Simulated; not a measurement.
All numbers below come from DFT PBE, scalar-relativistic, plane waves, PAW. Cutoff 420 eV, Γ-centred meshes of about 0.25 Å⁻¹ or finer for metals and 0.3 Å⁻¹ for insulators (2π included), Gaussian smearing. No spin polarisation.

Relaxed structures of Mg3Se4, with energies over the first row. Coordination counts Se atoms around Mg (those within 1.25 times the shortest such distance or 1.15 times the sum of covalent radii, 1.27 where that leaves under three).

```json
{"#": "1", "form": "P-3m1", "sites": "Mg 1a, 2d; Se 2d, 2c", "V (Å³/atom)": "22.7", "coordination": "Mg 6", "ΔE (meV/atom)": "0"}
{"#": "2", "form": "C2/m", "sites": "Mg 2a, 4i; Se 4i, 4i", "V (Å³/atom)": "22.4", "coordination": "Mg 6", "ΔE (meV/atom)": "140"}
```

A further structure, relaxed alike:

```
Mg Se
1.0
     4.38559   -5.52369    0.00000
     4.38559    5.52369    0.00000
     0.00000    0.00000    3.26443
Mg Se
3 4
Direct
  0.50000 0.00000 0.50000
  0.00000 0.50000 0.50000
  0.00000 0.00000 0.00000
  0.24738 0.24738 0.50000
  0.75262 0.75262 0.50000
  0.75352 0.24649 0.00000
  0.24649 0.75352 0.00000
```

Question: Where does it fall in the ranking, and at what energy?

Answer: It is the highest, 177 meV/atom above row 1, with space group Cmmm (No. 65) and 22.6 Å³/atom. Counting Se atoms around Mg, this cell and row 1 both have Mg 6. Row 1 holds Se–Se pairs (shortest 2.40 Å); in this cell the shortest Se–Se distance is 3.26 Å. Mg on a site of symmetry 2/m has 6 Se at 2.73–2.76 Å and 2 Mg at 3.26 Å; around Mg on a site of symmetry mmm lie 6 Se at 2.72 Å; Se on a site of symmetry 2mm is surrounded by 4 Mg at 2.72–2.76 Å; around Se on a site of symmetry m2m lie 5 Mg at 2.72–2.73 Å.

With atoms moved at random, row 1 came back. Row 2 and the further cell had no clear such test and can be saddle points.

Wall time of the runs, where recorded: PBE cell relaxation (3 runs, 7 atoms), 2.2 to 10 min each on one thread; PBE phonon run, 29 min on 3 threads. They ran on Arm Neoverse V2. Launch command of the longest: `dft run input.yaml --threads 3 --pin off --max-ram 7680MiB --backend cpu --events-out ev --progress --plain --runs-dir out`. Each time covers all that its run computed. The hosts were shared with other jobs. The program was a development build.
